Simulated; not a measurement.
**Structures of KMo: which is lowest?**

Plane-wave DFT with scalar-relativistic PAW potentials, cutoff 420 eV, Γ-centred meshes chosen by cell and gap, Gaussian smearing with energies taken to zero width. Every cell was relaxed (cell and atoms) in a run of its own, within the symmetry of its start. Functional: PBE.

Relaxed structures (starts from databases or built by putting these elements on another compound's sites):
A. Pm-3m, 2 atoms in the computed cell, a = 3.722 Å; sites (symmetry × multiplicity) K m-3m × 1, Mo m-3m × 1; start: built
B. P6_3/mmc, 4 atoms in the computed cell, a = 4.968 Å, c = 4.959 Å; sites (symmetry × multiplicity) K -3m. × 2, Mo -6m2 × 2; start: built

Problem. Rank them by energy. Could pressure change the order?

Solution.
```tsv
structure	group	E − E(lowest) (meV/atom)	V (Å³/atom)	gap on mesh (eV)
A	Pm-3m	0.0	25.78	0.00
B	P6_3/mmc	497	26.50	0.00
```

A is lowest, 497 meV/atom under B. The lowest is also the densest of these, so pressure wouldn't bring one of the others in at first order. Other structures may lie lower than all of these, and vibrations aren't counted.

Timing: of two timed runs behind this (PBE cell relaxation; inputs of 2 to 4 atoms), the shorter took 21 s of wall time and the longer 41 s, on one thread of Intel Xeon 6975P-C (Granite Rapids). The hosts were shared with other jobs. The program was a development build.
